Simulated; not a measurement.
## Time and memory for ZnH4N2O8

```yaml
crystal:
  lattice:
    - [5.7347557091, 0.0, 0.0]
    - [0.0, 5.9580065396, 0.0]
    - [-0.1533055216, 0.0, 8.5270030417]
  atoms:
    - { symbol: Zn, position: [0.5, 0.0, 0.5] }
    - { symbol: Zn, position: [0.5, 0.5, 0.0] }
    - { symbol: H, position: [0.6849138415, 0.3281517836, 0.3873343982] }
    - { symbol: H, position: [0.3150861585, 0.8281517836, 0.1126656018] }
    - { symbol: H, position: [0.3150861585, 0.6718482164, 0.6126656018] }
    - { symbol: H, position: [0.6849138415, 0.1718482164, 0.8873343982] }
    - { symbol: H, position: [0.9014433938, 0.2166571304, 0.4692701503] }
    - { symbol: H, position: [0.0985566062, 0.7166571304, 1.0307298497] }
    - { symbol: H, position: [0.0985566062, 0.7833428696, 0.5307298497] }
    - { symbol: H, position: [0.9014433938, 0.2833428696, -0.0307298497] }
    - { symbol: "N", position: [0.2477303155, 0.3448589182, 0.2972447623] }
    - { symbol: "N", position: [0.7522696845, 0.8448589182, 0.2027552377] }
    - { symbol: "N", position: [0.7522696845, 0.6551410818, 0.7027552377] }
    - { symbol: "N", position: [0.2477303155, 0.1551410818, 0.7972447623] }
    - { symbol: O, position: [0.0707518924, 0.4184337227, 0.2345577154] }
    - { symbol: O, position: [0.9292481076, 0.9184337227, 0.2654422846] }
    - { symbol: O, position: [0.9292481076, 0.5815662773, 0.7654422846] }
    - { symbol: O, position: [0.0707518924, 0.0815662773, 0.7345577154] }
    - { symbol: O, position: [0.4495164447, 0.37842321, 0.2409349193] }
    - { symbol: O, position: [0.5504835553, 0.87842321, 0.2590650807] }
    - { symbol: O, position: [0.5504835553, 0.62157679, 0.7590650807] }
    - { symbol: O, position: [0.4495164447, 0.12157679, 0.7409349193] }
    - { symbol: O, position: [0.2346758626, 0.2302148803, 0.4236821099] }
    - { symbol: O, position: [0.7653241374, 0.7302148803, 0.0763178901] }
    - { symbol: O, position: [0.7653241374, 0.7697851197, 0.5763178901] }
    - { symbol: O, position: [0.2346758626, 0.2697851197, 0.9236821099] }
    - { symbol: O, position: [0.7369663514, 0.2548298068, 0.4849867888] }
    - { symbol: O, position: [0.2630336486, 0.7548298068, 0.0150132112] }
    - { symbol: O, position: [0.2630336486, 0.7451701932, 0.5150132112] }
    - { symbol: O, position: [0.7369663514, 0.2451701932, 0.9849867888] }
kpoints:
  mp_grid: { grid: [4, 4, 3] }
scf:
  occupations: { method: fermi_dirac, width: 0.02 }
hamiltonian:
  xc: pbe
  pseudopotentials: { kind: paw }
output:
  forces: true
  stress: true
  populations: true
  efg:
    quadrupole_moments_barn: { Zn: 0.122, H: 0.00285783, "N": 0.02044, O: -0.02558 }
    contact_densities: true
relax:
  f_tol: 0.02
  max_steps: 60
```

```sh
dft run input.yaml --threads 4 --pin off --max-ram 8192MiB --backend cpu --events-out ev --progress --plain --runs-dir out
```

It runs on 4 threads of Arm Neoverse V1 (aarch64; 8 cores open to the job, memory cap 8.0 GiB, no GPU), a shared host with a load of 0.5 a core.

Task: Estimate the wall time and the peak memory.

Result: About 44 s of wall time (2.8 min of CPU time) and 1.2 GiB. The run holds 148 valence electrons in 104 bands, about 5685 plane waves a k-point and 21 irreducible k-points, and took 28 SCF iterations, over 4 ionic steps. Times on a shared host vary by tens of per cent.
